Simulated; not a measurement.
# TaInO4: the cost of one run

Program: an electronic-structure code. Level of theory: DFT PBEsol, scalar-relativistic, plane waves, PAW. These are calculated values, not measurements.

2 further runs of the same task are left out: 2 that didn't finish.

## Step 1: Starting point

It takes space group P2/c (No. 13, monoclinic). Conventional cell: a = 4.830 Å, b = 5.775 Å, c = 5.157 Å, α = 90.00°, β = 91.43°, γ = 90.00°. Ta (site symmetry 2) has 6 O at 1.89 to 2.13 Å as nearest neighbours. In (site symmetry 2) is surrounded by 6 O at 2.12 to 2.22 Å. O (site symmetry 1) is surrounded by 1 Ta at 1.89 Å and 2 In at 2.14 to 2.22 Å. Around O (site symmetry 1) lie 2 Ta at 1.99 to 2.13 Å and 1 In at 2.12 Å.

As a file:

```
Ta In O
1.0
     4.83025    0.00000    0.00000
     0.00000    5.77513    0.00000
    -0.12826    0.00000    5.15555
Ta In O
2 2 8
Direct
  0.50000 0.67397 0.25000
  0.50000 0.32603 0.75000
  0.00000 0.17845 0.25000
  0.00000 0.82155 0.75000
  0.23977 0.11908 0.59863
  0.76023 0.11908 0.90137
  0.76023 0.88092 0.40137
  0.23977 0.88092 0.09863
  0.28482 0.39701 0.06319
  0.71518 0.39701 0.43681
  0.71518 0.60299 0.93681
  0.28482 0.60299 0.56319
```

Source of the structure: the Crystallography Open Database.

(A quick probe on a coarse mesh, which set the mesh and smearing, is not shown.)

## Step 3: Full relaxation

input.yaml

```yaml
crystal:
  lattice:
    - [4.830251, 0.0, 0.0]
    - [0.0, 5.775132, 0.0]
    - [-0.1282589531, 0.0, 5.1555548454]
  atoms:
    - { symbol: Ta, position: [0.5, 0.67397, 0.25] }
    - { symbol: Ta, position: [0.5, 0.32603, 0.75] }
    - { symbol: In, position: [0.0, 0.17845, 0.25] }
    - { symbol: In, position: [0.0, 0.82155, 0.75] }
    - { symbol: O, position: [0.23977, 0.11908, 0.59863] }
    - { symbol: O, position: [0.76023, 0.11908, 0.90137] }
    - { symbol: O, position: [0.76023, 0.88092, 0.40137] }
    - { symbol: O, position: [0.23977, 0.88092, 0.09863] }
    - { symbol: O, position: [0.28482, 0.39701, 0.06319] }
    - { symbol: O, position: [0.71518, 0.39701, 0.43681] }
    - { symbol: O, position: [0.71518, 0.60299, 0.93681] }
    - { symbol: O, position: [0.28482, 0.60299, 0.56319] }
basis:
  ecutwfc: 420
kpoints:
  mp_grid: { grid: [6, 4, 6] }
hamiltonian:
  xc: pbesol
scf:
  occupations: { method: gaussian, width: 0.02 }
output:
  forces: true
  stress: true
  eigenvalues: true
  write_density: true
  write_potential: true
  elf: true
  volumetric_format: npy
relax:
  adjacent_minimum: "off"
  f_tol: 0.005
  max_steps: 80
  cell: { stress_tol: 0.05 }
```

Started as:

```
dft run input.yaml --threads 4 --pin off --max-ram 12288MiB --backend cpu --events-out ev --progress --plain --runs-dir out
```

What time and memory should one allow on 4 threads of Intel Xeon Platinum 8175M at 2.50GHz (Skylake/Cascade Lake), shared host?

About 84 s, with a peak of 0.88 GiB.
